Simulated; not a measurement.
**ScAl: phonons across the zone**

Method: DFT PBE, scalar-relativistic, plane waves, PAW. Plane waves to 420 eV; Γ-centred k mesh 10×10×14; Fermi-Dirac smearing of 0.15 eV. No spin polarisation. Phonons by linear response, acoustic sum rule imposed.

The cell, relaxed at this level:
```
CELL_PARAMETERS angstrom
3.25828 -3.86771 0.00000
3.25828 3.86771 0.00000
0.00000 0.00000 3.11269
ATOMIC_POSITIONS crystal
Sc 0.22459 0.77541 0.50000
Sc 0.77541 0.22459 0.50000
Al 0.71158 0.71158 0.00000
Al 0.28842 0.28842 0.00000
```

The structure comes from a generated guess, relaxed at this level; another structure or a mixture of phases may lie lower. In a metal, frequencies and elastic constants depend on the k mesh and the smearing, soft modes and shear constants most. The q mesh is coarse, so values between its points are rough.

Force constants from linear response on a 2×2×2 q mesh.

Question: Is the structure dynamically stable on the q mesh?

Answer: No: at q = (-0.500, -0.500, -0.500) a mode is imaginary, 21i cm⁻¹.

Question: Give the frequencies (cm⁻¹) at the zone-boundary points of high symmetry (interpolated where a point lies off the q mesh).

Answer:
| point | q | frequencies |
| --- | --- | --- |
| Y | -0.500 0.500 0.000 | 153 168 170 171 185 200 207 212 233 234 241 278 |
| C0 | -0.427 0.573 0.000 | 148 161 165 166 178 203 207 215 230 238 248 281 |
| SIGMA0 | 0.427 0.427 0.000 | 148 161 165 166 178 203 207 215 230 238 248 281 |
| Z | 0.000 0.000 0.500 | 152 172 182 206 212 216 219 237 238 249 278 296 |
| A0 | 0.427 0.427 0.500 | 20 135 136 175 175 207 236 250 285 290 304 324 |
| E0 | -0.427 0.573 0.500 | 20 135 136 175 175 207 236 250 285 290 304 324 |
| T | -0.500 0.500 0.500 | 21i 130 137 172 175 214 225 251 288 292 305 328 |
| S | 0.000 0.500 0.000 | 58 110 113 140 183 190 225 227 227 253 284 297 |
| R | 0.000 0.500 0.500 | 82 131 169 188 194 219 242 262 262 276 290 294 |

Time and hardware: the PBE phonon run behind this needed 25 min on one thread of AMD EPYC 7R43 (Zen 3), with a peak memory of 1.6 GiB. The command was `dft run input.yaml --threads 1 --pin off --max-ram 2560MiB --backend cpu --events-out ev --progress --plain --runs-dir out`. The host was shared with other jobs. The program was a development build.
